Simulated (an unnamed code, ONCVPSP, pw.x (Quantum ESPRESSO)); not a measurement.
**Ge (Z = 32) (fcc): variants of one ONCV potential in the solid**

| Property | Result |
| --- | --- |
| Element | germanium |
| Generator | ONCVPSP 4.0.1.1 (patched build) |
| Type | optimised norm-conserving Vanderbilt (ONCV) |
| Functional | PBE |
| Relativity | scalar-relativistic |
| Frozen core | [Ar] 3d10 |
| Valence charge | 4 |
| Reference configuration | 4s2 4p2 |
| Partial waves | 4s: rc 1.75 bohr, ncon 5, nbas 9, qcut 4 1/bohr, 2 projectors, debl 3.6 Ha; 4p: rc 1.85 bohr, ncon 4, nbas 8, qcut 5.1 1/bohr, 2 projectors, debl 3.6 Ha; d scattering state at 0.36 Ha: rc 1.75 bohr, ncon 4, nbas 7, qcut 6 1/bohr, 2 projectors, debl 3.1 Ha |
| Local potential | polynomial inside 1.15 bohr (lpopt 5, dvloc0 0 Ha) |
| Core correction | polynomial model core, fcfact 0.2 |

Crystal test: fcc Ge in pw.x 7.5, no spin, 13³ k-points, Fermi–Dirac smearing 0.01 Ry, cutoffs set for each file from its atomic test. The reference is all-electron LAPW (unnamed code) with the same functional, mesh and smearing; V0 and B0 come from Birch–Murnaghan fits to the pressures at five volumes. Errors are pseudo minus all-electron; Δ is the rms difference of the E(V) curves that follow from these fits, minima aligned, over ±6 % about the mean V0. Mesh and smearing are coarse, so the numbers serve the comparison and aren't converged zero-temperature values; the lattice is a test structure that the element need not adopt.

All-electron: a0 = 4.278 Å (V0 = 19.58 Å³/atom), B0 = 60.8 GPa.

Base: This is a poor potential for the solid. The generator flags a localised state at positive energy (d at 8 eV).

1 further variants are left out: they gave no file fit for a test, a broken result, the same result as the base, or pressures whose basis-set error rivals the error shown.

| change | cutoffs (Ry) | pw.x | a0 (Å) | a0 error (%) | B0 error (%) | Δ (meV/atom) | mean pressure error (GPa) |
| --- | --- | --- | --- | --- | --- | --- | --- |
| base | 85/340 | converged | 4.207 | -1.66 | +3.1 | 13.0 | -2.86 |
| d: nproj 0; local potential the d channel | 85/340 | failed after 4 of 5 volumes: no self-consistency to 1e-9 Ry within 70 iterations | – | – | – | – | – |
| d: rc 1.88 | 85/340 | converged | 4.226 | -1.22 | +2.5 | 9.6 | -2.14 |
| p: qcut 7.6 | 85/340 | converged | 4.207 | -1.66 | +3.1 | 13.0 | -2.86 |
| s: debl 0.95 | 85/340 | converged | 4.207 | -1.66 | +3.0 | 13.0 | -2.85 |

Time and hardware: 5 of the runs behind this (ONCVPSP) took 4.3 to 5 s of wall time each (median 4.9 s), on one thread of Arm Neoverse N1. Launch command: `oncvpsp.x < Ge.dat > Ge.out`. The hosts were shared, so the times are rough.
